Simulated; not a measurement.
# HgO (rocksalt type): Wannier functions and tight-binding models, part 2 of 3

Where do the localised orbitals of HgO (rocksalt type) sit, how far are they spread, and how do the settings change that? The runs, in order: PBE, anion s p, 6×6×6; PBE, anion s p, 4×4×4; PBE, anion s p, 8×8×8; PBE, anion p, 6×6×6; PBE, metal d and anion p, 6×6×6; PBE, metal d, 6×6×6; r2SCAN, anion s p, 6×6×6; r2SCAN, anion p, 6×6×6 (level, trial orbitals, Wannier mesh).

Plane waves, PAW; no spin-orbit coupling unless a run is so named.

## Step 4: PBE, anion s p, 8×8×8

File input.yaml:

```yaml
crystal:
  lattice:
    - [0.0, 2.4283474775, 2.4283474775]
    - [2.4283474775, 0.0, 2.4283474775]
    - [2.4283474775, 2.4283474775, 0.0]
  atoms:
    - { symbol: Hg, position: [0.0, 0.0, 0.0] }
    - { symbol: O, position: [0.5, 0.5, 0.5] }
kpoints:
  mp_grid: { grid: [8, 8, 8] }
  band_path:
    path:
      - [[0.0, 0.0, 0.0], [0.5, -1.967144869117e-35, 0.5], [0.625, 0.25, 0.625]]
      - [[0.375, 0.375, 0.75], [0.0, 0.0, 0.0], [0.5, 0.5, 0.5], [0.5, 0.25, 0.75], [0.5, -1.967144869117e-35, 0.5]]
    npoints: 10
hamiltonian:
  xc: pbe
scf:
  occupations: { method: fermi_dirac, width: 0.02 }
  n_extra_bands: 6
output:
  forces: false
  stress: false
  eigenvalues: true
  wannier:
    kmesh: [8, 8, 8]
    projections: [{ species: O, l: s, shell: 2 }, { species: O, l: p, shell: 2 }]
    minimise: true
    write_hr: true
    conv_tol: 1.0e-08
    max_iter: 3000
  write_density: true
  write_potential: true
  elf: true
  volumetric_format: npy
```

Run with:

```
$ dft run input.yaml --threads 4 --pin off --max-ram 3686MiB --backend cpu --events-out ev --progress --plain --runs-dir out
```

The program printed, cut to the lines that bear on the results:

```text
Warning: RAYON_NUM_THREADS=4 ignored (pool sized by the plan → 4); use --threads N
scf.n_extra_bands = 6 over 13 filled bands (N_el = 26.0): the run solves 19 bands
[...]
Pseudopotentials: kind: paw
Pseudopotential: Hg, paw, valence charge 20, recommended cutoff 420 eV (normal), Hg.paw
Pseudopotential: O, paw, valence charge 6, recommended cutoff 420 eV (normal), O.paw
Functional definition: PBE
[...]
Crystal: 2 atoms, lattice volume = 28.639 Å³
Basis set: ecut = 420 eV, 537 PW (Γ)
Bands: 19, of which v1, the nominal top of the filled ones, is band 13 counted from 1 (12 counted from 0)
Symmetry: 48 space group operations
Space group: Fm-3m (ITA 225), of the structure as read, at distance tolerance 3.1e-5 Å
k-points: 29 of 512
[...]
WARN: eigensolver did not converge (k=12): 1 band(s) unlocked after 20 sweeps at ethr=1.15e-12 eV (storage-precision floor; scheduled 1.00e-12 eV) (lowest unlocked band 18, counted from 0; max residual 7.14e-5 eV among the unlocked bands, 7.14e-5 eV over every band; other slots of this [...]
WARN: eigensolver did not converge in 4 slots of this pass, the one above among them; of largest residual over every band (k=12): 1 band(s) unlocked (lowest unlocked band 18, counted from 0; max residual 7.14e-5 eV among the unlocked bands, 7.14e-5 eV over every band); of lowest unlocked [...]
SCF converged after 6 iterations
Free energy (F): -14378.645300 eV
[...]
E sigma→0 (E₀):  -14378.644621 eV
Entropy (-TS):   -0.001358 eV (-0.679 meV/atom)
Fermi energy:    13.262142 eV
[...]
--- Band table (eV; the first three rows and the last of 29) ---
  k-point 0: bands = ["-100.0039", "-48.5096", "-48.5096", "-48.5096", "-4.4623", "7.6147", "7.6147", "7.6147", "8.0153", "8.0153", "10.7423", "11.3109", "11.3109", "11.3109", "26.6233", "29.9908", "29.9908", "29.9908", "30.5716"]
[...]
Wannier search: line search 1 of at most 3000: gauge-dependent spread (as the search counts it) 0.8580354 Å², largest recent change 7.5e-2 Å² and fall left 1.4e-4 Å² against conv_tol 1.0e-8 Å², 0 stops escaped
```

Wall time 3.5 s (4 threads of Arm Neoverse N1, shared host); peak memory 0.37 GiB.

The eigensolver's warning concerns residuals under 0.0001 eV, too small to move the results.

wannier.win names the bands that the functions span: 5, combinations of 11-14 (counted from 1; 13 are filled by count, though the bands overlap). Combinations are drawn from entangled bands, so such a model needn't follow any one band.

The head of wannier.spreads.toml:

```toml
omega_i_ang2 = 9.681678337258205
omega_d_ang2 = 0.0016145027656314461
omega_od_ang2 = 0.700957054311925
omega_total_ang2 = 10.384249894335762
least_projectability = 0.4511895754240793
b_vectors_match_mmn = true
n_iter = 55
converged = true
rejected_fitted_steps = 2
```

The functions (centres in Å, on-site energies from the highest level of the last filled band):

```csv
n,x,y,z,spread (Å²),on-site (eV),nearest atoms,distance (Å)
1,2.573,2.574,2.283,2.537,-6.121,O2,0.25
2,2.473,2.473,2.663,2.616,-5.708,O2,0.24
3,2.194,2.473,2.383,2.616,-5.708,O2,0.24
4,2.473,2.194,2.383,2.616,-5.709,O2,0.24
```

Along the path each interpolated band stays within 0.00, 1.11, 0.09, 1.08 eV of the nearest computed level, from the lowest band up.

Misses of an eV or more mean that the model does not follow those bands.

## Step 5: PBE, anion p, 6×6×6

input.yaml, as its differences from that of step 4:

```diff
@@ -25,4 +25,4 @@
   wannier:
-    kmesh: [8, 8, 8]
-    projections: [{ species: O, l: s, shell: 2 }, { species: O, l: p, shell: 2 }]
+    kmesh: [6, 6, 6]
+    projections: [{ species: O, l: p, shell: 2 }]
     minimise: true
```

Run with:

```
$ dft run input.yaml --threads 4 --pin off --max-ram 3686MiB --backend cpu --events-out ev --progress --plain --runs-dir out
```

The program printed, cut to the lines that bear on the results:

```text
Warning: RAYON_NUM_THREADS=4 ignored (pool sized by the plan → 4); use --threads N
scf.n_extra_bands = 6 over 13 filled bands (N_el = 26.0): the run solves 19 bands
[...]
Pseudopotentials: kind: paw
Pseudopotential: Hg, paw, valence charge 20, recommended cutoff 420 eV (normal), Hg.paw
Pseudopotential: O, paw, valence charge 6, recommended cutoff 420 eV (normal), O.paw
Functional definition: PBE
[...]
Crystal: 2 atoms, lattice volume = 28.639 Å³
Basis set: ecut = 420 eV, 537 PW (Γ)
Bands: 19, of which v1, the nominal top of the filled ones, is band 13 counted from 1 (12 counted from 0)
[...]
WARN: eigensolver did not converge (k=9): 1 band(s) unlocked after 20 sweeps at ethr=1.13e-12 eV (storage-precision floor; scheduled 1.00e-12 eV) (lowest unlocked band 18, counted from 0; max residual 5.33e-6 eV among the unlocked bands, 5.33e-6 eV over every band; other slots of this [...]
SCF converged after 6 iterations
Free energy (F): -14378.645300 eV
[...]
E sigma→0 (E₀):  -14378.644621 eV
Entropy (-TS):   -0.001358 eV (-0.679 meV/atom)
Fermi energy:    13.262142 eV
[...]
--- Band table (eV; the first three rows and the last of 29) ---
  k-point 0: bands = ["-100.0039", "-48.5096", "-48.5096", "-48.5096", "-4.4623", "7.6147", "7.6147", "7.6147", "8.0153", "8.0153", "10.7423", "11.3109", "11.3109", "11.3109", "26.6233", "29.9908", "29.9908", "29.9908", "30.5716"]
[...]
Wannier search: line search 1 of at most 3000: gauge-dependent spread (as the search counts it) 0.4061214 Å², largest recent change 8.1e-3 Å² and fall left 2.1e-5 Å² against conv_tol 1.0e-8 Å², 0 stops escaped
```

Wall time 2.1 s (4 threads of Arm Neoverse N1, shared host); peak memory 0.3 GiB.

The eigensolver's warning concerns residuals under 0.0001 eV, too small to move the results.

wannier.win names the bands that the functions span: combinations of 11-14 (counted from 1; 13 are filled by count, though the bands overlap). Combinations are drawn from entangled bands, so such a model needn't follow any one band.

The head of wannier.spreads.toml:

```toml
omega_i_ang2 = 8.814485938717858
omega_d_ang2 = 0.000000000000000000000000013471617182953534
omega_od_ang2 = 0.4060953599470268
omega_total_ang2 = 9.220581298664886
least_projectability = 0.4932895299878852
b_vectors_match_mmn = true
n_iter = 8
converged = true
rejected_fitted_steps = 0
```

The functions (centres in Å, on-site energies from the highest level of the last filled band):

```csv
n,x,y,z,spread (Å²),on-site (eV),nearest atoms,distance (Å)
1,2.428,2.428,2.428,3.074,-2.002,O2,0.00
2,2.428,2.428,2.428,3.074,-2.002,O2,0.00
3,2.428,2.428,2.428,3.074,-2.002,O2,0.00
```

The largest hoppings ⟨m, 0|H|n, R⟩, one of each Hermitian pair (signs follow the phases of the functions):

```csv
m,n,R,distance (Å),t (eV)
1,3,0 1 -1,3.43,-0.313
3,1,0 1 -1,3.43,-0.313
2,3,0 0 1,3.43,0.313
3,2,0 0 1,3.43,0.313
3,2,1 -1 0,3.43,-0.313
2,3,1 -1 0,3.43,-0.313
1,2,0 1 0,3.43,0.313
2,1,0 1 0,3.43,0.313
2,1,1 0 -1,3.43,-0.313
1,2,1 0 -1,3.43,-0.313
3,1,1 0 0,3.43,0.313
1,3,1 0 0,3.43,0.313
2,2,1 -1 -1,4.86,-0.253
3,3,1 -1 1,4.86,-0.253
```

Interpolated bands at the corners of the path, eV from the highest level of the last filled band:

```csv
point,e1,e2,e3
Γ,-1.97,-1.97,-1.97
X,-4.49,-2.78,-2.78
U,-3.27,-3.08,-1.31
K,-3.27,-3.08,-1.31
Γ,-1.97,-1.97,-1.97
L,-3.64,0.00,0.00
W,-3.05,-3.05,-2.09
X,-4.49,-2.78,-2.78
```

Along the path each interpolated band stays within 1.10, 0.22, 1.30 eV of the nearest computed level, from the lowest band up.

Misses of an eV or more mean that the model does not follow those bands.

## Step 6: PBE, metal d and anion p, 6×6×6

input.yaml, as its differences from that of step 5:

```diff
@@ -26,3 +26,3 @@
     kmesh: [6, 6, 6]
-    projections: [{ species: O, l: p, shell: 2 }]
+    projections: [{ species: Hg, l: d, shell: 5 }, { species: O, l: p, shell: 2 }]
     minimise: true
```

Run with:

```
$ dft run input.yaml --threads 4 --pin off --max-ram 3686MiB --backend cpu --events-out ev --progress --plain --runs-dir out
```

The program printed:

```text
Warning: RAYON_NUM_THREADS=4 ignored (pool sized by the plan → 4); use --threads N
scf.n_extra_bands = 6 over 13 filled bands (N_el = 26.0): the run solves 19 bands
Engine: dft, aarch64-unknown-linux-gnu
Pseudopotentials: kind: paw
Pseudopotential: Hg, paw, valence charge 20, recommended cutoff 420 eV (normal), Hg.paw
Pseudopotential: O, paw, valence charge 6, recommended cutoff 420 eV (normal), O.paw
Functional definition: PBE
  parameter kappa = 0.804
  parameter beta = 0.06672455060314922
  exchange = pbe_x(kappa = kappa, mu = beta*pi^2/3)
  correlation = pbe_c(beta = beta)
Crystal: 2 atoms, lattice volume = 28.639 Å³
Basis set: ecut = 420 eV, 537 PW (Γ)
Bands: 19, of which v1, the nominal top of the filled ones, is band 13 counted from 1 (12 counted from 0)
Symmetry: 48 space group operations
Space group: Fm-3m (ITA 225), of the structure as read, at distance tolerance 3.1e-5 Å
k-points: 29 of 512
Non-local potential: Hg, projectors of the file, l = 0: 3, l = 1: 2, l = 2: 2, l = 3: 1
Non-local potential: O, projectors of the file, l = 0: 2, l = 1: 2, l = 2: 1
PAW form: soft (Blöchl's): semilocal exchange-correlation on the pseudo side does not see the compensation charge
PAW one-centre angular grid: Hg, 590 points (default); XC on 64 Gauss nodes
PAW one-centre angular grid: O, 110 points (default); XC on 64 Gauss nodes
Initial density: superposition of atomic densities (neutral atoms: chi_scale 0, normalization atom), corrected by the library's trained network
Initial wavefunctions: pseudopotential atomic-orbital guess
Functional: x = pbe(κ = 0.804, μ = 0.2195149727645171), c = pbe(β = 0.06672455060314922)
SCF iter   1: F=—  HF=-14378.644602 eV  |F-HF|=—  |Δ(HF+E_count)|=         —  Δρ=2.31e-3  dr2=1.39e-3  ethr=1.77e-3  ⟨swp⟩=5.1  Hψ=2533  notcnv=0
preconditioner: auto → none  [insulator: Δε(μ)=0.048 eV  Ē_g=17.013 eV  σ=0.020 eV  W_gap=0.52  n_scr=14 (ndim 8)  ℏωp=29.4 eV  f_vac=0.003  D(μ)=1.03/eV (n_scr^D=8)  ε∞_Penn≈4.0]
SCF iter   2: F=—  HF=-14378.645254 eV  |F-HF|=—  |Δ(HF+E_count)|=   6.52e-4  Δρ=7.38e-4  dr2=1.12e-4  ethr=5.33e-6  ⟨swp⟩=2.4  Hψ=1074  notcnv=0  defer=20
SCF iter   3: F=—  HF=-14378.645300 eV  |F-HF|=—  |Δ(HF+E_count)|=   4.58e-5  Δρ=1.33e-4  dr2=2.34e-6  ethr=4.32e-7  ⟨swp⟩=2.4  Hψ=732  notcnv=0  defer=20
SCF iter   4: F=—  HF=-14378.645300 eV  |F-HF|=—  |Δ(HF+E_count)|=   2.06e-7  Δρ=3.14e-5  dr2=2.62e-7  ethr=9.01e-9  ⟨swp⟩=2.0  Hψ=746  notcnv=0  defer=20
iter 5 did not close the SCF: its close was put off for the readings that it lacked (scf_convergence_deferred on its scf_iter line)
SCF iter   5: F=-14378.645300 eV  HF=-14378.645300 eV  |F-HF|=3.53e-10  |Δ(HF+E_count)|=   9.11e-9  Δρ=9.14e-6  dr2=2.16e-8  ethr=1.01e-9  ⟨swp⟩=2.3  Hψ=787  notcnv=0  defer=20
SCF iter   6: F=-14378.645300 eV  HF=-14378.645300 eV  |F-HF|=2.75e-10  |Δ(HF+E_count)|=   1.28e-8  Δρ=1.23e-6  dr2=3.69e-10  ethr=8.32e-11  ⟨swp⟩=4.2  Hψ=1887  notcnv=0
SCF 1 converged in 6 iterations: F = -14378.645300 eV  dr2 = 3.69e-10
NSCF: frozen V_eff on 62 k-points
NSCF: frozen V_eff on 19 k-points
WARN: eigensolver did not converge (k=9): 1 band(s) unlocked after 20 sweeps at ethr=1.13e-12 eV (storage-precision floor; scheduled 1.00e-12 eV) (lowest unlocked band 18, counted from 0; max residual 5.33e-6 eV among the unlocked bands, 5.33e-6 eV over every band; other slots of this pass that fall short are told together in one closing line; warning suppressed until the next SCF loop or pass starts)
the Wannier pass solved 19 of the 216 points of its mesh, and has the states at the others by symmetry: states obtained by the crystal's operations at points that were solved too leave a residual of 5.60e-13 eV (read by the count's bands and the next), within 4.17e-6 eV
NSCF: frozen V_eff on 19 k-points
the Wannier pass solved 19 of the 216 points of its mesh, and has the states at the others by symmetry: states obtained by the crystal's operations at points that were solved too leave a residual of 3.11e-13 eV (read by the count's bands and the next), within 4.17e-6 eV
SCF converged after 6 iterations
Free energy (F): -14378.645300 eV
Harris-Foulkes:  -14378.645300 eV  (|F-HF|=2.75e-10)
Internal energy: -14378.643942 eV  (E = F + TS)
E sigma→0 (E₀):  -14378.644621 eV
Entropy (-TS):   -0.001358 eV (-0.679 meV/atom)
Fermi energy:    13.262142 eV
--- Per-component energies (eV) ---
  E_band       = -356.981630
  E_kinetic    = 775.344280
  E_local      = -2637.745962  (includes V_loc(G=0)·N_el)
  E_nonlocal   = 123.832990
  E_hartree    = 1105.670697
  E_xc         = -292.548572
  E_vxc        = -354.325552  (∫ρ·V_xc dr)
  E_paw        = -10102.062158  (= ΣΔE_a)
  E_vpaw       = -475.432529  (= ΣTr[D̂ρ^β])
  E_aug_tail   = 0.003139  (compensation charges beyond the density's cutoff)
  E_ewald      = -3351.138355
  E_smearing   = -0.001358  (= −TS)
  E_closure    = 0.000000  (closes the sum)
  Σ components = -14378.645300   (vs F -14378.645300, Δ=0.00e0)
--- Band table (eV; the first three rows and the last of 29) ---
  k-point 0: bands = ["-100.0039", "-48.5096", "-48.5096", "-48.5096", "-4.4623", "7.6147", "7.6147", "7.6147", "8.0153", "8.0153", "10.7423", "11.3109", "11.3109", "11.3109", "26.6233", "29.9908", "29.9908", "29.9908", "30.5716"]
  k-point 1: bands = ["-100.0038", "-48.5118", "-48.5100", "-48.5100", "-4.3649", "7.4781", "7.6043", "7.6043", "7.8642", "7.8642", "9.6997", "11.6565", "11.6565", "12.6930", "25.5955", "27.9462", "28.3158", "28.3158", "31.5491"]
  k-point 2: bands = ["-100.0037", "-48.5172", "-48.5108", "-48.5108", "-4.1196", "6.8728", "7.2092", "7.2092", "8.0078", "8.0078", "9.2707", "12.3751", "12.3751", "14.3398", "22.4224", "26.2512", "26.2512", "28.2775", "32.4661"]
  k-point 28: bands = ["-100.0034", "-48.5198", "-48.5198", "-48.5157", "-3.7994", "7.0655", "7.3161", "7.3161", "8.5525", "8.6022", "10.2390", "10.2390", "11.0455", "16.6036", "21.3549", "21.3549", "22.9627", "30.8445", "30.8445"]
Wannier search: line search 1 of at most 3000: gauge-dependent spread (as the search counts it) 0.2448207 Å², largest recent change 7.1e-2 Å² and fall left 3.2e-5 Å² against conv_tol 1.0e-8 Å², 0 stops escaped
```

It took 3 s on 4 threads of Arm Neoverse N1, shared host; peak memory 0.32 GiB.

The eigensolver's warning concerns residuals under 0.0001 eV, too small to move the results.

wannier.win, as written (k points left out):

```
! dft wannier90 interface
! projections by site (counted from 0) and shell: 0 5D, 1 2P
! states of the run's bands (counted from 1): 6-10, combinations of 11-14
! their least projectability: 0.7845
num_bands = 8
num_wann  = 8
num_iter  = 2000
conv_tol = 1e-8
conv_window = 5
guiding_centres = true
write_hr = true

begin unit_cell_cart
Ang
  0.0  2.4283474775  2.4283474775
  2.4283474775  0.0  2.4283474775
  2.4283474775  2.4283474775  0.0
end unit_cell_cart

begin atoms_frac
Hg  0.0  0.0  0.0
O  0.5  0.5  0.5
end atoms_frac

mp_grid = 6 6 6
```

wannier.win names the bands that the functions span: 6-10, combinations of 11-14 (counted from 1; 13 are filled by count, though the bands overlap). Combinations are drawn from entangled bands, so such a model needn't follow any one band.

The head of wannier.spreads.toml:

```toml
omega_i_ang2 = 7.304821814733373
omega_d_ang2 = 0.000000000000000000000000018358740775300073
omega_od_ang2 = 0.2248605765023476
omega_total_ang2 = 7.5296823912357205
least_projectability = 0.784549422160906
b_vectors_match_mmn = true
n_iter = 56
converged = true
rejected_fitted_steps = 2
```

The functions (centres in Å, on-site energies from the highest level of the last filled band):

```csv
n,x,y,z,spread (Å²),on-site (eV),nearest atoms,distance (Å)
1,0.000,0.000,0.000,0.765,-5.084,Hg1,0.00
2,0.000,0.000,0.000,0.765,-5.084,Hg1,0.00
3,0.000,0.000,0.000,0.765,-5.084,Hg1,0.00
4,0.000,0.000,0.000,0.768,-5.058,Hg1,0.00
5,0.000,0.000,0.000,0.765,-5.084,Hg1,0.00
6,2.428,2.428,2.428,1.234,-3.228,O2,0.00
7,2.428,2.428,2.428,1.234,-3.228,O2,0.00
8,2.428,2.428,2.428,1.234,-3.228,O2,0.00
```

The largest hoppings ⟨m, 0|H|n, R⟩, one of each Hermitian pair (signs follow the phases of the functions):

```csv
m,n,R,distance (Å),t (eV)
7,1,0 1 0,2.43,0.494
7,1,1 0 1,2.43,-0.494
6,2,1 0 0,2.43,-0.493
6,2,0 1 1,2.43,0.493
7,5,0 1 0,2.43,0.493
7,5,1 0 1,2.43,-0.493
6,3,1 0 0,2.43,-0.493
6,3,0 1 1,2.43,0.493
7,3,0 0 1,2.43,-0.489
7,3,1 1 0,2.43,0.489
6,1,1 1 0,2.43,0.489
6,1,0 0 1,2.43,-0.489
7,4,1 1 0,2.43,0.473
7,4,0 0 1,2.43,-0.473
```

Interpolated bands at the corners of the path, eV from the highest level of the last filled band:

```csv
point,e1,e2,e3,e4,e5,e6,e7,e8
Γ,-5.66,-5.66,-5.66,-5.26,-5.26,-1.97,-1.97,-1.97
X,-6.27,-4.90,-4.72,-4.72,-4.61,-4.49,-2.78,-2.78
U,-6.42,-5.82,-5.64,-5.01,-4.84,-3.27,-3.11,-1.35
K,-6.42,-5.82,-5.64,-5.01,-4.84,-3.27,-3.11,-1.35
Γ,-5.66,-5.66,-5.66,-5.26,-5.26,-1.97,-1.97,-1.97
L,-7.44,-6.58,-6.58,-4.93,-4.93,-3.64,0.00,0.00
W,-6.21,-5.97,-5.97,-4.72,-4.70,-3.04,-3.04,-2.21
X,-6.27,-4.90,-4.72,-4.72,-4.61,-4.49,-2.78,-2.78
```

Along the path each interpolated band stays within 0.02, 0.01, 0.02, 0.02, 0.05, 0.85, 0.08, 0.34 eV of the nearest computed level, from the lowest band up.

(Continued in part 3 of 3.)
